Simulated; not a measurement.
ZrSi in the CrB-type structure

Computed with an electronic-structure code (plane waves, PAW, 420 eV cutoff): PBEsol, scalar-relativistic, no spin polarisation, 10×10×8 k-mesh, Gaussian smearing of 0.05 eV; PAW files: the program's generated set soft_2.

```yaml
crystal:
  lattice:
    - [1.86752, -4.93886, 0.00000]
    - [1.86752, 4.93886, 0.00000]
    - [0.00000, 0.00000, 3.73877]
  atoms:
    - { symbol: Zr, position: [0.85489, 0.14511, 0.25000] }
    - { symbol: Zr, position: [0.14511, 0.85489, 0.75000] }
    - { symbol: Si, position: [0.57899, 0.42101, 0.25000] }
    - { symbol: Si, position: [0.42101, 0.57899, 0.75000] }
```

The start was a prototype's sites filled with these elements; the Crystallography Open Database holds the compound in this structure.

The cell is relaxed to zero pressure at this level.

The cell has space group Cmcm (read at 0.01 Å). In it the stress is 0.02, 0.04, -0.01, 0.00, 0.00, 0.00 GPa and the largest force component 0.007 eV/Å. Each change below starts from this cell, without further relaxation. Stress is in GPa, positive in compression, in the order xx, yy, zz, yz, xz, xy; energies are counted from the cell above and are free energies with the smearing's entropy, which match forces and stress in a metal.

Q: One atom was moved along a Cartesian axis, and these forces appeared. Which atom, and about how far?
```tsv
atom	Fx (eV/Å)	Fy	Fz
Zr1	0.000	0.002	0.047
Zr2	0.000	-0.003	-0.205
Si3	0.000	0.008	0.147
Si4	0.000	-0.007	0.011
```

A: Atom 2 (Zr) is moved by 0.02 Å along z; the energy changes by 2.1 meV per cell.

Q: What stress follows from an engineering strain of 2 % in zz, atoms carried along?

A: -2.34, -1.15, -5.16, 0.00, 0.00, 0.00 GPa; the energy changes by 22.7 meV per cell.
| atom | Fx (eV/Å) | Fy | Fz |
| --- | --- | --- | --- |
| Zr1 | 0.000 | -0.069 | 0.000 |
| Zr2 | 0.000 | 0.069 | 0.000 |
| Si3 | 0.000 | 0.042 | 0.000 |
| Si4 | 0.000 | -0.042 | 0.000 |
The change of the stress over the strain gives a clamped-atom stiffness of about 257 GPa for this component, a secant value that lies under the elastic constant in tension and over it in compression, by several per cent for each per cent of strain.
In a harmonic crystal the energy would rise by V(½Cε² − σ₀ε), with σ₀ the stress of the unstrained cell, = 22.3 meV, which matches.

Cost: 3 timed runs behind this (PBEsol single point; inputs of 4 atoms) took 5.3 to 17 s of wall time each, on 4 threads (processor not recorded). The program was a development build.
